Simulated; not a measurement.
# Mo2C under strain: Electric field gradients

The cell is a structure deposited in the COD, relaxed with PBE at fixed cell and then changed (z compressed by 2 %, ions relaxed).

```yaml
crystal:
  lattice:
    - [4.73500, 0.00000, 0.00000]
    - [0.00000, 6.02500, 0.00000]
    - [0.00000, 0.00000, 5.10580]
  atoms:
    - { symbol: Mo, position: [0.24483, 0.12229, 0.08056] }
    - { symbol: Mo, position: [0.25517, 0.37771, 0.58056] }
    - { symbol: Mo, position: [0.74483, 0.37771, 0.91944] }
    - { symbol: Mo, position: [0.75517, 0.12229, 0.41944] }
    - { symbol: Mo, position: [0.75517, 0.87771, 0.91944] }
    - { symbol: Mo, position: [0.74483, 0.62229, 0.41944] }
    - { symbol: Mo, position: [0.25517, 0.62229, 0.08056] }
    - { symbol: Mo, position: [0.24483, 0.87771, 0.58056] }
    - { symbol: C, position: [0.00000, 0.37726, 0.25000] }
    - { symbol: C, position: [0.50000, 0.12274, 0.75000] }
    - { symbol: C, position: [0.00000, 0.62274, 0.75000] }
    - { symbol: C, position: [0.50000, 0.87726, 0.25000] }
```

Atoms are numbered from 1 in the order listed; like atoms form one site, named after its first atom.

Method: Kohn–Sham DFT, PBE, plane waves and PAW, scalar-relativistic, 420 eV cutoff, Γ-centred 9×7×9 k-points, Fermi–Dirac smearing 0.05 eV.

V_zz is the principal component of the electric field gradient with the largest magnitude, η = (V_xx − V_yy)/V_zz and C_Q = eQV_zz/h.

Mo-95: I = 5/2, Q = -22.00 mb. Nuclear quadrupole moments: year-2017 set (Pyykkö).

(1) Which values are expected at the nuclei?

Results:

(1) 

```csv
site,atoms (order as listed),first shell,V_zz (10²¹ V/m²),η,C_Q (MHz)
Mo,"1, 2, 3, 4, 5, 6, …",3 C at 2.08–2.11 Å,-6.02,0.58,3.20
C,"9, 10, 11, 12",6 Mo at 2.08–2.11 Å,-0.28,0.64,–
```

C has no stable isotope with a ground-state quadrupole moment in the table, so no C_Q is given.

The run finds no gap above 0.1 eV (a metal, or nearly one), so the gradients can move by 10 % or more with the k-mesh. Without spin–orbit coupling (the program notes it for Mo) the gradients can shift by some per cent, and by up to a factor of two, as the program warns. At this changed cell the PBE pressure is 10 GPa.

The relaxation (3 steps) took 22 s of wall time (84 s of CPU time) and 1.3 GiB at its peak, on 4 threads of Intel Xeon 6975P-C (Granite Rapids) (x86_64; 16 cores open to the job, memory cap 8.0 GiB, no GPU), a shared host with a load of 0.1 a core.
